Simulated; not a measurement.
# NaCuO2: the cost of one run

Program: an electronic-structure code. Level of theory: DFT PBE+U, scalar-relativistic, plane waves, PAW. These are calculated values, not measurements.

**1. The system as given**

Symmetry: C2/m, No. 12, monoclinic system. The conventional cell has a = 6.354 Å, b = 2.748 Å, c = 6.104 Å, α = 90.00°, β = 120.76°, γ = 90.00°. Na (site symmetry 2/m) is surrounded by 6 O at 2.31 to 2.39 Å. Cu (site symmetry 2/m) has 4 O at 1.85 Å as nearest neighbours. Around O (site symmetry m) lie 2 Cu at 1.85 Å and 3 Na at 2.31 to 2.39 Å.

As a file:

```xyz
4
Lattice="3.1770 -1.3740 0.0000 3.1770 1.3740 0.0000 -3.1216 0.0000 5.2458" Properties=species:S:1:pos:R:3 pbc="T T T"
Na    1.6162    0.0000    2.6229
Cu    0.0000    0.0000    0.0000
O     3.4439    0.0000    1.2065
O    -0.2115    0.0000    4.0393
```

Source of the structure: the Crystallography Open Database.

(A quick probe on a coarse mesh, which set the mesh and smearing, is not shown.)

**3. The relaxation**

Input file input.yaml:

```yaml
crystal:
  lattice:
    - [3.1770277081, -1.374, 0.0]
    - [3.1770277081, 1.374, 0.0]
    - [-3.1215948533, 0.0, 5.24582714]
  atoms:
    - { symbol: Na, position: [0.5, 0.5, 0.5] }
    - { symbol: Cu, position: [0.0, 0.0, 0.0] }
    - { symbol: O, position: [0.655, 0.655, 0.23] }
    - { symbol: O, position: [0.345, 0.345, 0.77] }
basis:
  ecutwfc: 420
kpoints:
  mp_grid: { grid: [12, 12, 6] }
hamiltonian:
  xc: pbe
  hubbard: { sites: [{ species: Cu, l: d, u_eff: 4.0 }] }
scf:
  occupations: { method: gaussian, width: 0.02 }
output:
  forces: true
  stress: true
  eigenvalues: true
  write_density: true
  write_potential: true
  elf: true
  volumetric_format: npy
relax:
  adjacent_minimum: "off"
  f_tol: 0.005
  max_steps: 80
  cell: { stress_tol: 0.05 }
```

On the command line:

```
$ dft run input.yaml --threads 1 --pin off --max-ram 2560MiB --backend cpu --events-out ev --progress --plain --runs-dir out
```

What time and memory should one allow on 1 thread of Arm Neoverse V1, shared host?

About 5 min, with a peak of 0.68 GiB.
